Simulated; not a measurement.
All numbers below come from an electronic-structure code, DFT PBE, scalar-relativistic, plane waves, PAW. Cutoff 420 eV, Γ-centred meshes of about 0.25 Å⁻¹ or finer for metals and 0.3 Å⁻¹ for insulators (2π included), Gaussian smearing. No spin polarisation.

These are static total energies at zero pressure.

Compare these two cells of ZrH₂Cl₄, each relaxed at this level.

1.

```yaml
crystal:
  lattice:
    - [9.36730, 0.00000, 0.00000]
    - [0.00000, 8.27080, 0.00000]
    - [-1.05798, 0.00000, 6.26650]
  atoms:
    - { symbol: Zr, position: [0.00000, 0.14957, 0.25000] }
    - { symbol: Zr, position: [0.00000, 0.85043, 0.75000] }
    - { symbol: H, position: [0.52819, 0.13201, 0.79946] }
    - { symbol: H, position: [0.47181, 0.13201, 0.70054] }
    - { symbol: H, position: [0.47181, 0.86799, 0.20054] }
    - { symbol: H, position: [0.52819, 0.86799, 0.29946] }
    - { symbol: Cl, position: [0.83140, 0.33109, 0.07131] }
    - { symbol: Cl, position: [0.16859, 0.33109, 0.42869] }
    - { symbol: Cl, position: [0.85162, 0.09624, 0.53742] }
    - { symbol: Cl, position: [0.14838, 0.09624, 0.96258] }
    - { symbol: Cl, position: [0.16859, 0.66890, 0.92869] }
    - { symbol: Cl, position: [0.83140, 0.66890, 0.57131] }
    - { symbol: Cl, position: [0.14838, 0.90376, 0.46258] }
    - { symbol: Cl, position: [0.85162, 0.90376, 0.03742] }
```

2.

```yaml
crystal:
  lattice:
    - [-1.90303, 4.79180, 5.57221]
    - [1.90303, -4.79180, 5.57221]
    - [1.90303, 4.79180, -5.57221]
  atoms:
    - { symbol: Zr, position: [0.00000, 0.00000, 0.00000] }
    - { symbol: H, position: [0.46629, 0.96629, 0.50000] }
    - { symbol: H, position: [0.53371, 0.03371, 0.50000] }
    - { symbol: Cl, position: [0.78674, 0.78674, 0.00000] }
    - { symbol: Cl, position: [0.21326, 0.21326, 0.00000] }
    - { symbol: Cl, position: [0.82012, 0.50000, 0.32012] }
    - { symbol: Cl, position: [0.17988, 0.50000, 0.67988] }
```

Problem. Which is lower in energy, and by how much?

Solution. Cell 1 is lower, by 54 meV/atom. Cell 1 has space group P2/c (No. 13), 34.7 Å³/atom and a gap of 3.77 eV on its mesh; cell 2 has space group Immm (No. 71), 29.0 Å³/atom and a gap of 2.12 eV. Cell 1 and cell 2 both hold H–H pairs as short as in free H₂ molecules. In cell 1, Zr is surrounded by 2 Cl at 2.33 Å, 2 Cl at 2.51 Å and 2 Cl at 2.70 Å; around H lies 1 H at 0.75 Å; Cl on its first site has 1 Zr at 2.33 Å; 1 more site not described. In cell 2, Zr has 2 Cl at 2.38 Å and 4 Cl at 2.57 Å; H is surrounded by 1 H at 0.75 Å; around Cl on a site of symmetry mm2 lies 1 Zr at 2.38 Å; 1 more site not described. Both come from trial cells of a structure search.

Weakly bound directions are ill-defined at this level, which has no dispersion term (P2/c, Immm), and this can change margins and order among such cells. Kohn–Sham gaps at this level usually fall short of measured ones. With hydrogen, zero-point motion can shift such differences by 10 meV/atom or more. With atoms moved at random, cell 1 and cell 2 came back.

Wall times, where recorded: PBE cell relaxation (2 runs, 7 to 14 atoms), 53 s to 11 min each on one thread; PBE phonon run, 11 min on 3 threads. They ran on Arm Neoverse V2. Launch command of the longest: `dft run input.yaml --threads 3 --pin off --max-ram 7680MiB --backend cpu --events-out ev --progress --plain --runs-dir out`. The times give a sense of scale, and aren't a controlled comparison. The hosts were shared with other jobs. The program was a development build.
